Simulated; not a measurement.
The cell is an ordered 8-atom cell of Al₃BAs₄ on the zincblende lattice (Amm2); cell and atoms were relaxed with r2SCAN. Around B lie 4 As at 2.15–2.28 Å; around Al lie 4 As at 2.38–2.50 Å; around Al lie 4 As at 2.37–2.45 Å; around As lie 2 B at 2.28 Å and 2 Al at 2.50 Å; around As lie 1 B at 2.15 Å and 3 Al at 2.44–2.45 Å; around As lie 4 Al at 2.37–2.38 Å.

Space group Amm2 (No. 38). a = 3.856 Å, b = 7.747 Å, c = 11.016 Å, α = 90.00°, β = 90.00°, γ = 90.00°

| atom | site | symmetry | x | y | z |
| --- | --- | --- | --- | --- | --- |
| B | 2a | mm2 | 0.0000 | 0.5000 | 0.4976 |
| Al | 4e | m.. | 0.5000 | 0.7485 | 0.2505 |
| Al | 2a | mm2 | 0.0000 | 0.5000 | 0.9982 |
| As | 2b | mm2 | 0.5000 | 0.5000 | 0.6084 |
| As | 4d | m.. | 0.0000 | 0.2277 | 0.8855 |
| As | 2b | mm2 | 0.5000 | 0.5000 | 0.1239 |

3 runs of the program on this cell differ in the functional (and in the settings that go with it). Levels are in eV from each run's valence top; v1 is the last filled band, c1 the first empty one.

Run A, mean stress -0.1 GPa (compression positive):
```tsv
point	v2	v1	c1	c2
Γ	-0.15	0.00	1.20	1.73
Y	-1.18	-0.98	2.17	2.53
C₀	-1.28	-0.59	2.29	3.09
```

Run B, mean stress -0.2 GPa (compression positive):
```tsv
point	v2	v1	c1	c2
Γ	-0.15	0.00	1.88	2.41
Y	-1.20	-1.00	2.86	3.21
C₀	-1.31	-0.59	2.98	3.78
```

Run C, mean stress +1.8 GPa (compression positive):
```tsv
point	v2	v1	c1	c2
Γ	-0.13	0.00	0.49	1.09
Y	-1.09	-0.88	1.42	1.82
C₀	-1.17	-0.53	1.53	2.37
```

Question: Match the runs to PBE, HSE06, PBE0.

Answer: A is HSE06, B is PBE0, C is PBE. In order of the gap: PBE 0.49, HSE06 1.20, PBE0 1.88 eV.

Values at 0 K without nuclear motion; spin polarisation is off, and the phase may be a hypothetical one.

Spin-orbit coupling is left out.

The program warns that its thresholds are loose for a hybrid's stress.

The meshes of the hybrids are coarse, so their gaps aren't converged to the digits shown.

Wall time of the runs with 8 atoms in the input: PBE band structure, 14 s; r2SCAN relaxation, 32 s; PBE relaxation, 38 s; HSE06 single point, 58 s; PBE0 single point, 61 s. They ran on 4 threads of Arm Neoverse V2. Launch command: `dft run input.yaml --threads 4 --pin off --max-ram 6451MiB --backend cpu --events-out ev --progress --plain --runs-dir out`. The times give a sense of scale, and aren't a controlled comparison. The hosts were shared with other jobs. The program was a development build.
